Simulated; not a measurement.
# Two states of CuS2F

```
CELL_PARAMETERS angstrom
1.74801 3.02764 0.00000
-1.74801 1.00922 6.25886
3.49602 -2.01843 6.25886
ATOMIC_POSITIONS crystal
Cu 0.00000 0.29620 0.14810
Cu 0.50000 0.79620 0.64810
F 0.00000 0.00000 0.00000
F 0.50000 0.50000 0.50000
S 0.00000 0.53140 0.26570
S 0.50000 0.03140 0.76570
S 0.00000 0.48500 0.74250
S 0.50000 0.98500 0.24250
```

Single point with r2SCAN. Cutoff 500 eV, PAW datasets, 5×4×3 Γ-centred k mesh, fermi-dirac filling (width 0.1 eV).

State A: S5 up, S6 down (collinear spin). State B: no moments (no spin polarisation).

Q: Compare the two self-consistent states.

A: State A is lower by 29.5 meV an atom at zero smearing; in free energy at this smearing B lies +26.0 meV an atom from A.

```
state  free energy (meV/atom)  largest moment in a small sphere (μB)  net moment (μB/cell)  gap on mesh (eV)  pressure (GPa)  largest force (eV/Å)
    A                     0.0                                   0.74                  0.00             metal            -0.3                  3.07
    B                    26.0                                   0.00                  0.00             metal            -2.1                  2.95
```

Origin: a known structure type with other elements, at an estimated volume, so it need not be a known compound. Caveats: the k mesh is coarse if the cell is a metal; atoms or cell far from equilibrium.

Timing: of two timed runs behind this (inputs of 8 atoms), the shorter took 1.9 min of wall time and the longer 7.3 min, on one thread (processor not recorded). The program was a development build.
